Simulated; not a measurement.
Level of theory: DFT PBE, scalar-relativistic, plane waves, PAW, and for the lanthanide a 4f-in-core norm-conserving potential. Cutoff 690 eV, Γ-centred meshes of about 0.25 Å⁻¹ or finer for metals and 0.3 Å⁻¹ for insulators (2π included), Gaussian smearing. No spin polarisation.

Relaxed structures of HoSiI4, with energies over the first row. Coordination counts I or Si atoms around Ho (for each partner element, those within 1.25 times its shortest distance or 1.15 times the sum of covalent radii, where it is the nearest in units of that sum or under 1.3).

| # | form | sites | V (Å³/atom) | coordination | ΔE (meV/atom) |
| --- | --- | --- | --- | --- | --- |
| 1 | P-6m2 | Ho 1f; Si 1e; I 2h, 2g | 39.2 | Ho 6 | 0 |
| 2 | R3m | Ho 3a; Si 3a; I 9b, 3a | 42.3 | Ho 7 | 97 |

A further structure, relaxed alike:

```
CELL_PARAMETERS angstrom
8.09884 0.00000 0.00000
0.00000 4.29688 0.00000
-3.84820 0.00000 7.77534
ATOMIC_POSITIONS crystal
Ho 0.50000 0.50000 0.50000
Si 0.00000 0.00000 0.00000
I 0.56916 0.00000 0.28997
I 0.91297 0.50000 0.74187
I 0.08703 0.50000 0.25813
I 0.43084 0.00000 0.71003
```

Question: Place it among the others.

Answer: It is the lowest, 43 meV/atom below row 1, with space group P2/m (No. 10) and 45.1 Å³/atom. Counting I or Si atoms around Ho, this cell and row 1 both have Ho 6. Around Ho lie 6 I at 3.03–3.06 Å; Si is surrounded by 4 I at 2.95 Å; I on its first site has 2 Ho at 3.03 Å; I on its second site has 2 Si at 2.95 Å and 1 Ho at 3.06 Å.

No dispersion correction is applied, so the spacing and binding between layers, chains or molecules are poorly described (P2/m, P-6m2), and this can change margins and order among such cells. These runs have no spin–orbit coupling, which can matter for I. In P2/m, P-6m2, R3m an odd number of valence electrons (the lanthanide is held trivalent, its 4f shell in the core) allows no gap without spin; another valence of the lanthanide, a larger cell or a magnetic state could open one. Cells relaxed within their symmetry can be saddle points. Some structure types and database cells were kept out of the candidates from the start, so a known form may be missing.

The lanthanide is trivalent by construction, without f bands, f moments or other valences.

Cost: 3 of the runs behind this (PBE cell relaxation; inputs of 6 atoms) took 7.8 to 18 min of wall time each, on 1 to 4 threads of Intel Xeon at 2.5 GHz (Skylake/Cascade Lake). Launch command of the longest: `dft run input.yaml --threads 1 --pin off --max-ram 2816MiB --backend cpu --events-out ev --progress --plain --runs-dir out`. The hosts were shared, so the times are rough. The program was a development build.
